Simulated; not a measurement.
An input (plane waves, PAW) for TaP2 in the CdI2-type structure that has something wrong with it:

```yaml
crystal:
  lattice:
    - [3.18132961034, -2.886752384097e-11, 0.0]
    - [-1.590664805145, 2.75511226038, 0.0]
    - [0.0, 0.0, 5.4316850534]
  atoms:
    - { symbol: Ta, position: [0.0, 0.0, 0.0] }
    - { symbol: P, position: [0.3333333333333, 0.6666666666667, 0.3224528536] }
    - { symbol: P, position: [0.6666666666667, 0.3333333333333, 0.6775471464] }
basis:
  ecutwfc: 420
  ecutrho_ratio: 4
kpoints:
  mp_grid: { grid: [12, 12, 8], kspacing: 0.3 }
hamiltonian:
  xc: pbe
scf:
  occupations: { method: gaussian, width: 0.05 }
  max_iter: 50
output:
  forces: true
  stress: true
```

Launched as:
```sh
dft run input.yaml --threads 2 --pin off --max-ram 2662MiB --backend cpu --events-out ev --progress --plain --runs-dir out
```

Question: What is wrong with it?

Answer: Both a mesh and a spacing. Against the sound input: kpoints.mp_grid.kspacing: 0.3 (the cap on iterations is only a precaution).

What the program printed:

```
Error: invalid value for `kpoints.mp_grid.kspacing`: mutually exclusive with `grid` — set one or the other
```

The input was refused before any iteration. Cost: 0.05 s on 2 threads of Arm Neoverse V1 (shared host), peak memory 0.075 GiB. The run before the change (PBE, 420 eV, 12×12×8 mesh) gave:

```tsv
run	P (GPa)	gap on the mesh (eV)	cell moment (μB)	largest force component (eV/Å)
sound	0.0	metal	–	0.000
```

This is a trial structure made by placing the elements on a prototype's sites, so it needn't be the stable form.

Of that run: The cell is a metal with an odd number of electrons, and spin polarisation wasn't tried.
